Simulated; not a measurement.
Level of theory: DFT PBE, scalar-relativistic, plane waves, PAW. Settings: cutoff 420 eV, Γ-centred meshes spaced at most about 0.3 Å⁻¹, and about 0.25 Å⁻¹ or finer for metals (2π included), Gaussian smearing. No spin polarisation.

Each guess is relaxed in cell and atoms at zero pressure, on a coarse mesh first where it starts far from rest and then on a converged one. The steps can't lower the symmetry of the start, but it can rise. Energies are static (0 K, no zero-point motion).

Two unrelaxed guesses for Sr2SnO3:

A.

```yaml
crystal:
  lattice:
    - [5.64157, 0.00000, 0.00000]
    - [0.00000, 5.64157, 0.00000]
    - [0.00000, 0.00000, 4.12620]
  atoms:
    - { symbol: Sr, position: [0.50000, 0.00000, 0.54108] }
    - { symbol: Sr, position: [0.00000, 0.50000, 0.54108] }
    - { symbol: Sn, position: [0.50000, 0.50000, 0.62594] }
    - { symbol: O, position: [0.50000, 0.00000, 0.05180] }
    - { symbol: O, position: [0.00000, 0.50000, 0.05180] }
    - { symbol: O, position: [0.00000, 0.00000, 0.47137] }
```

B.

```yaml
crystal:
  lattice:
    - [5.75786, 0.00000, 0.00000]
    - [-2.87893, 4.98645, 0.00000]
    - [0.00000, 0.00000, 3.89892]
  atoms:
    - { symbol: Sr, position: [0.33333, 0.66667, 0.00000] }
    - { symbol: Sr, position: [0.66667, 0.33333, 0.00000] }
    - { symbol: Sn, position: [0.00000, 0.00000, 0.00000] }
    - { symbol: O, position: [0.50000, 0.00000, 0.50000] }
    - { symbol: O, position: [0.00000, 0.50000, 0.50000] }
    - { symbol: O, position: [0.50000, 0.50000, 0.50000] }
```

Problem. Where do they end, and which end is lower?

Solution. B ends lower, by 68 meV/atom. A: P4mm at 21.9 Å³/atom → P4mm at 19.5 Å³/atom; B: P6/mmm at 18.7 Å³/atom → P6/mmm at 19.9 Å³/atom. Counting O atoms around Sn and Sr (those within 1.25 times the shortest such distance or 1.15 times the sum of covalent radii; the shortest distance is added where it is long for a bond), the end of A has Sr 4, Sn 4 and the end of B has Sr 6, Sn 12 from 3.6 Å. End of A. Conventional cell: a = 4.790 Å, c = 5.102 Å. Around Sr lie 3 O at 2.40–2.46 Å, 1 O at 2.64 Å, 4 Sr at 3.39 Å, 2 Sn at 3.39 Å and 2 Sn at 3.61 Å; Sn has 4 O at 2.41 Å, 4 Sr at 3.39 Å and 4 Sr at 3.61 Å; O on a site of symmetry 2mm is surrounded by 2 Sn at 2.41 Å, 1 Sr at 2.46 Å and 1 Sr at 2.64 Å; 1 more site not described. End of B. Conventional cell: a = 6.482 Å, c = 3.277 Å. Sr is surrounded by 6 O at 2.49 Å, 2 Sr at 3.28 Å, 3 Sn at 3.74 Å and 3 Sr at 3.74 Å; around Sn lie 2 Sn at 3.28 Å, 12 O at 3.63 Å and 6 Sr at 3.74 Å; O has 4 Sr at 2.49 Å, 6 O at 3.24–3.28 Å and 4 Sn at 3.63 Å.

Ends held by symmetry can be saddle points.
